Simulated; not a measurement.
Polymorphs of Si₃GeO₈

These are results of an electronic-structure code, DFT PBE, scalar-relativistic, plane waves, PAW, not measurements. All cells share a 420 eV cutoff and Γ-centred k meshes spaced at most about 0.3 Å⁻¹ (2π included). No spin polarisation.

Energies over the elements count from the elements' standard structures at the same level (O₂ as a molecule), with no fitted energy shifts.

Temperature and zero-point effects are left out. The comparison covers the computed candidates alone. Kohn–Sham gaps at this level usually fall short of measured ones.

Invented guesses were relaxed alike, and ends that match in structure were merged. ΔE counts from the first row. Coordination counts O atoms around Ge and Si (those within 1.25 times the shortest such distance or 1.15 times the sum of covalent radii). The ends were matched against large subsets of the Crystallography Open Database and the Materials Project, so a missing match doesn't prove that a structure is unreported.

| # | reached from | type and space group | atoms | Å³/atom | coordination | ΔE (meV/atom) | gap on mesh (eV) | in databases | checks |
| --- | --- | --- | --- | --- | --- | --- | --- | --- | --- |
| 1 | a relaxed cell, shaken at random and relaxed again | P-4 (No. 81) | 12 | 15.7 | Si 4, Ge 4 | 0 | 5.03 | no match | no imaginary mode at Γ (other wave vectors untested) |
| 2 | Si/Ge ordered on a cell of SiO2 | P-4m2 (No. 115) | 12 | 18.2 | Si 4, Ge 4 | 41 | 4.61 | no match | - |
| 3 | Si and Ge ordered on rutile sites | Cmmm (No. 65) | 12 | 8.4 | Si 6, Ge 6 | 157 | 3.57 | no match | no imaginary mode on a 2×2×1 q mesh |
| 4 | Si and Ge ordered on pyrite sites | R-3 (No. 148) | 12 | 7.9 | Si 6, Ge 6 | 473 | 2.49 | no match | - |

The lowest: Space group P-4 (No. 81), tetragonal, a = 5.016 Å, c = 7.474 Å. Around Si on a site of symmetry -4 lie 4 O at 1.63 Å; around Si on a site of symmetry 2 lie 4 O at 1.63 Å; Ge has 4 O at 1.75 Å; O on its first site is surrounded by 2 Si at 1.63 Å; O on its second site is surrounded by 1 Si at 1.63 Å and 1 Ge at 1.75 Å. Its energy over the elements is −2.476 eV/atom. It lies below the elements, which doesn't yet make it stable against other compounds or structures. An observed structure of this formula, if there is one, may be missing.

```
Si Ge O
1.0
     5.01568    0.00000    0.00000
     0.00000    5.01568    0.00000
     0.00000    0.00000    7.47366
Si Ge O
3 1 8
Direct
  0.00000 0.00000 0.50000
  0.50000 0.00000 0.74230
  0.00000 0.50000 0.25771
  0.50000 0.50000 0.00000
  0.74913 0.89618 0.62046
  0.24106 0.38038 0.13490
  0.61962 0.24106 0.86510
  0.10382 0.74913 0.37954
  0.38038 0.75894 0.86510
  0.89618 0.25087 0.37954
  0.25087 0.10382 0.62046
  0.75894 0.61962 0.13490
```

The second: Space group P-4m2 (No. 115), tetragonal, a = 5.361 Å, c = 7.618 Å. Si on a site of symmetry -4m2 is surrounded by 4 O at 1.62 Å; Si on a site of symmetry 2mm has 4 O at 1.61–1.62 Å; around Ge lie 4 O at 1.72 Å; O on its first site is surrounded by 2 Si at 1.62 Å; 1 more site not described. Counting O atoms around Ge and Si, the first and the second both have Si 4, Ge 4. Shaken at random and relaxed again, row 2 falls into row 1, 41 meV/atom lower, so it is a saddle point or a shallow minimum. Shaken at random and relaxed again, row 3 came back. Cells without such a test can be saddle points. Some structure types and database cells were kept out of the candidates from the start, so a known form may be missing.
